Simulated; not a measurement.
**CuO under changes of volume**

One of the cells (9.643 Å³/atom); the others are scaled copies at fixed shape and fractional positions:

```xyz
2
Lattice="2.8363 0.0000 0.0000 -1.4182 2.4563 0.0000 0.0000 0.0000 2.7681" Properties=species:S:1:pos:R:3 pbc="T T T"
Cu    0.0000    0.0000    0.0000
O     1.4182    0.8188    1.3841
```

Measurements of this composition are mostly on another form, of space group No. 15.

- Program: an electronic-structure code
- Functional: PBE
- Potentials or basis: built-in PAW earlier set
- Cutoff: 930 eV (not typed: the program's choice for these potentials)
- k mesh: 11 × 11 × 10
- Occupations: fermi-dirac, width 0.05 eV
- Spin: no spin polarisation

```csv
volume (Å³/atom),energy over the lowest point (meV/atom),pressure (GPa)
9.064,18.23,11.5
9.257,7.26,7.0
9.450,1.37,3.0
9.643,0.00,-0.5
9.836,2.67,-3.7
10.028,?,?
10.221,18.38,-9.0
```

What does the run at 10.028 Å³/atom give?

Energy over the lowest point 8.92 meV/atom; pressure -6.5 GPa.

Worked out: A Birch-Murnaghan fit of order 3 (a polynomial in V^(-2/3)) to the other rows has its minimum at 9.61 Å³/atom with B0 = V·E''(V) = 170 GPa and B' = 4.7 at fixed shape and positions, which overstates the stiffness. It gives 8.90 meV/atom at 10.028 Å³/atom, against the run's 8.92, and -dE/dV = -6.6 GPa, against -6.5.

Energies are extrapolated to zero smearing.

Caveats: an odd number of electrons without spin polarisation forces a metal; a magnetic or distorted state may lie lower; the run has no spin polarisation.

Time and hardware: 7 timed runs behind this (PBE single point; inputs of 2 atoms) needed 5.2 to 7.8 s of wall time each (median 5.8 s), on 2 threads of Arm Neoverse V1. Launch command: `dft run input.yaml --threads 2 --pin off --max-ram 5632MiB --backend cpu --events-out ev --progress --plain --runs-dir out`. The hosts were shared, so the times are rough. The program was a development build.
